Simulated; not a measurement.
# Ga started on a K site in cubic perovskite KTaO3, 40 atoms, charge 0

These are results of DFT, PBEsol, PAW, plane waves, not measurements.

Command:

```sh
dft run in.yaml --threads 7 --pin off --max-ram 13300MiB --runs-dir r --events-out ev --progress --plain
```

The input less its lattice and atoms:

```yaml
crystal:
  symmetry: { detect: false }
kpoints:
  mp_grid: { grid: [1, 1, 1], shift: [0.25, 0.25, 0.25] }
hamiltonian:
  xc: pbesol
scf:
  occupations: { method: fermi_dirac, width: 0.01 }
relax:
  f_tol: 0.03
  max_steps: 80
  escape_saddle: false
  adjacent_minimum: "off"
output:
  forces: true
  eigenvalues: true
  populations: true
```

Start:

```xyz
40
Lattice="7.9709 0.0000 0.0000 0.0000 7.9709 0.0000 0.0000 0.0000 7.9709" Properties=species:S:1:pos:R:3 pbc="T T T"
K     0.0085    0.0297    0.0560
K     7.9519    7.9694    4.0267
K     7.9355    3.9637    0.0369
K     0.0199    3.9858    3.9763
K     3.9623    7.9463    0.0101
K     3.9903    7.9663    3.9981
K     3.9647    3.9488    0.0208
Ga    3.9563    3.9762    4.0159
Ta    1.9642    2.0067    1.9897
Ta    1.9813    2.0027    5.9787
Ta    1.9675    5.9409    2.0172
Ta    1.9965    5.9958    6.0045
Ta    5.9856    1.9768    1.9754
Ta    5.9497    2.0062    5.9969
Ta    5.9711    5.9522    1.9910
Ta    5.9790    5.9258    5.9567
O     1.9785    1.9863    7.9615
O     1.9742    2.0023    3.9796
O     1.9921    5.9589    0.0083
O     1.9954    5.9814    3.9705
O     6.0044    2.0056    0.0279
O     5.9565    1.9805    3.9941
O     5.9749    5.9780    0.0022
O     5.9931    5.9493    4.0139
O     0.0021    2.0110    1.9786
O     7.9695    1.9924    5.9691
O     7.9684    5.9693    2.0124
O     7.9660    5.9730    5.9861
O     3.9377    1.9840    2.0314
O     3.9840    1.9944    5.9756
O     3.9726    6.0184    1.9695
O     3.9711    5.9673    5.9610
O     2.0562    0.0582    1.9802
O     2.0293    7.9698    5.9847
O     1.9822    3.9364    1.9793
O     1.9863    4.0228    5.9649
O     5.9762    7.9341    1.9840
O     5.9660    7.9415    5.9686
O     5.9558    3.9684    1.9983
O     5.9633    3.9858    5.9472
```

Steps:

```csv
step,energy less the first (eV),largest force component (eV/Å)
start,0.000,1.839
1,-0.268,0.409
2,-0.385,0.253
3,-0.402,0.024
4,-0.402,0.024
```

A structure on the way, about -0.27 eV from the start:

```
K Ga Ta O
1.0
     7.97088    0.00000    0.00000
     0.00000    7.97088    0.00000
     0.00000    0.00000    7.97088
K Ga Ta O
7 1 8 24
Direct
  0.99617 0.99141 0.98964
  0.99855 0.00098 0.50138
  0.00658 0.50386 0.99261
  0.99639 0.49568 0.50750
  0.49932 0.99648 0.00642
  0.49667 0.00259 0.49486
  0.49596 0.50769 0.00314
  0.49771 0.49267 0.50051
  0.25041 0.24857 0.25239
  0.24679 0.24786 0.75225
  0.24899 0.74716 0.25459
  0.25034 0.74780 0.75491
  0.75086 0.25180 0.24892
  0.74658 0.24962 0.74927
  0.74908 0.75134 0.24832
  0.75046 0.74804 0.74763
  0.24864 0.24992 0.99988
  0.24621 0.24835 0.50362
  0.24867 0.74839 0.00291
  0.24768 0.74845 0.49974
  0.74948 0.25244 0.00134
  0.75160 0.24992 0.50003
  0.75086 0.74728 0.00048
  0.75142 0.75128 0.50097
  0.99985 0.25031 0.25020
  0.99847 0.24853 0.75185
  0.00101 0.75043 0.25080
  0.99984 0.74901 0.75004
  0.50052 0.25206 0.24827
  0.49923 0.25036 0.75383
  0.49981 0.74975 0.25094
  0.49864 0.74816 0.75125
  0.24573 0.00090 0.24986
  0.24953 0.99685 0.75131
  0.24931 0.49764 0.24991
  0.24983 0.49858 0.75136
  0.75236 0.00117 0.25004
  0.74773 0.00009 0.75043
  0.75171 0.50215 0.24864
  0.74985 0.49971 0.75238
```

End:

```xyz
40
Lattice="7.9709 0.0000 0.0000 0.0000 7.9709 0.0000 0.0000 0.0000 7.9709" Properties=species:S:1:pos:R:3 pbc="T T T"
K     7.9629    7.9646    0.0031
K     7.9634    7.9650    3.9884
K     7.9644    3.9810    0.0038
K     7.9638    3.9802    3.9891
K     3.9788    7.9654    0.0040
K     3.9787    7.9649    3.9892
K     3.9789    3.9809    0.0043
Ga    3.9734    3.9734    3.9891
Ta    1.9863    1.9911    1.9979
Ta    1.9824    1.9903    5.9828
Ta    1.9860    5.9758    1.9969
Ta    1.9860    5.9753    5.9818
Ta    5.9707    1.9846    1.9946
Ta    5.9684    1.9823    5.9802
Ta    5.9710    5.9694    1.9942
Ta    5.9699    5.9662    5.9775
O     1.9873    1.9838    0.0074
O     1.9832    1.9820    3.9931
O     1.9845    5.9728    0.0068
O     1.9812    5.9735    3.9921
O     5.9754    1.9903    0.0055
O     5.9772    1.9873    3.9903
O     5.9722    5.9772    0.0045
O     5.9789    5.9836    3.9896
O     7.9667    1.9863    1.9986
O     7.9662    1.9892    5.9851
O     7.9652    5.9743    1.9980
O     7.9646    5.9749    5.9837
O     3.9814    1.9820    1.9921
O     3.9809    1.9858    5.9890
O     3.9791    5.9779    1.9942
O     3.9791    5.9812    5.9900
O     1.9876    7.9656    2.0023
O     1.9861    7.9656    5.9858
O     1.9823    3.9802    1.9936
O     1.9833    3.9800    5.9913
O     5.9737    7.9677    1.9959
O     5.9740    7.9684    5.9826
O     5.9787    3.9822    1.9920
O     5.9787    3.9817    5.9885
```

The run converged.

Time: 15 s of wall time on 7 threads of a Neoverse-V2 processor, on a host shared with other runs; peak host memory 1.1 GiB.

(1) How much energy did the relaxation gain, and which atom moved most?

The one k point has no symmetry partners, which can distort the end along one axis.

Answers

(1) 0.40 eV in 4 steps, from a start with small random displacements (the gain also holds any tilting of the ideal host); atom 33 (O) moved 0.10 Å, the median atom 0.03 Å (drift of the whole cell removed).
